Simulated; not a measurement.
ZrS2: the effect of strain

Crystal: ZrS2.

```
Zr S
1.0
     4.23265    0.00000    0.00000
    -2.11632    3.70261    0.00000
     0.00000    0.00000    3.60900
Zr S
1 2
Direct
  0.66667 0.33333 0.50000
  0.00000 0.00000 0.50000
  0.33333 0.66667 0.00000
```

The cell was built by a generator and needn't be a form met in nature.

The cell isn't the ideal one: strained by -1 %.

Alike in all runs:

```yaml
Program: an electronic-structure code
Task: single point
Functional: PBE
Potentials_or_basis: built-in PAW
Cutoff: "420 eV (not typed: the program's choice for these potentials)"
k_mesh: 7 × 7 × 7
Occupations: fermi-dirac, width 0.05 eV
Spin: no spin polarisation
```

Q: One run gave: gap on the mesh 0.22 eV; pressure 1.4 GPa; largest force 0.16 eV/Å. Which strain did it use?
A. 0.02
B. 0.01
C. -0.01

A: C.

```csv
strain,gap on the mesh (eV),pressure (GPa),largest force (eV/Å)
-0.01,0.22,1.4,0.16
0.01,0.15,-1.3,0.15
0.02,0.08,-2.5,0.28
```

Caveats: odd divisions of the mesh miss points on the zone boundary, where band edges often lie, so the gap on the mesh can be too wide.

A k mesh can miss the band edges.

Run times: 3 timed runs behind this (PBE single point; inputs of 3 atoms) took 5 to 7.3 s of wall time each, on 2 threads of Arm Neoverse N1. Launch command: `dft run input.yaml --threads 2 --pin off --max-ram 5632MiB --backend cpu --events-out ev --progress --plain --runs-dir out`. The hosts were shared, and the program was a development build.
